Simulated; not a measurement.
**ZnSnN2: a single-point run**

Wanted: a converged single-point run for ZnSnN2, and a check of what comes out. The structure is shown as the input types it. The cell is built on a prototype (ordering on zincblende) and needn't be the phase found in nature.

Computed with an electronic-structure code (density functional or hybrid calculation with the settings of its input, plane waves (as first typed), unless a step's input says otherwise).

3 further runs of the same task are left out: 2 for a known fault of the program, 1 that didn't finish.

### 1 Starting point

It takes space group R3m (No. 160, trigonal). The conventional cell has a = 3.388 Å, b = 3.388 Å, c = 16.408 Å, α = 90.00°, β = 90.00°, γ = 120.00°. Around Zn (site symmetry 3m) lie 4 N at 2.03 to 2.11 Å. Around Sn (site symmetry 3m) lie 4 N at 2.01 to 2.11 Å. Around N (site symmetry 3m) lie 1 Sn at 2.01 Å and 3 Zn at 2.03 Å. Around N (site symmetry 3m) lie 1 Zn at 2.11 Å and 3 Sn at 2.11 Å.

Coordinates:

```cif
data_structure
_symmetry_space_group_name_H-M 'P 1'
_symmetry_Int_Tables_number 1
_cell_length_a 5.8084
_cell_length_b 5.8084
_cell_length_c 5.8084
_cell_angle_alpha 33.911
_cell_angle_beta 33.911
_cell_angle_gamma 33.911
_cell_volume 54.36
loop_
_atom_site_label
_atom_site_type_symbol
_atom_site_fract_x
_atom_site_fract_y
_atom_site_fract_z
_atom_site_occupancy
Zn1 Zn 0.00548 0.00548 0.00548 1
Sn1 Sn 0.49509 0.49509 0.49509 1
N1 N 0.37230 0.37230 0.37230 1
N2 N 0.87713 0.87713 0.87713 1
```

### 2 Input and run

input.yaml reads:

```yaml
crystal:
  lattice:
    - [1.6938911208, 0.9779684946, 5.4691800158]
    - [-1.6938911208, 0.9779684946, 5.4691800158]
    - [0.0, -1.9559369891, 5.4691800158]
  atoms:
    - { symbol: Zn, position: [1.0054824419, 0.0054824419, 0.0054824419] }
    - { symbol: Sn, position: [0.4950926469, 0.4950926469, 0.4950926469] }
    - { symbol: "N", position: [0.3722977454, 0.3722977454, 0.3722977454] }
    - { symbol: "N", position: [0.8771271658, 0.8771271658, 0.8771271658] }
kpoints:
  mp_grid: { grid: [6, 6, 6] }
hamiltonian:
  xc: pbesol
scf:
  occupations: { method: fermi_dirac, width: 0.02 }
  n_extra_bands: 5
  mixing: { beta: 0.005 }
  max_iter: 79
output:
  forces: true
  stress: true
  eigenvalues: true
```

Started as:

```sh
$ dft run input.yaml --threads 4 --pin off --max-ram 3686MiB --backend cpu --events-out ev --progress --plain --runs-dir out
```

Q: Will this input give a usable result? If not, why, and what should change?

The run converged and reported no error. Convergence says nothing about whether the input makes sense.

The suspect setting: scf.mixing.beta is 0.005. What could go wrong: mixing too weak. Here it converged all the same; such a setting changes the road, not the converged state.

To check: delete scf.mixing.beta (the default then holds).

Time and hardware: of two timed runs behind this (inputs of 4 atoms), the shorter took 1.1 s of wall time and the longer 1.5 s, on 4 threads (processor not recorded). Of these: PBEsol single point, 1.5 s. The program was a development build.
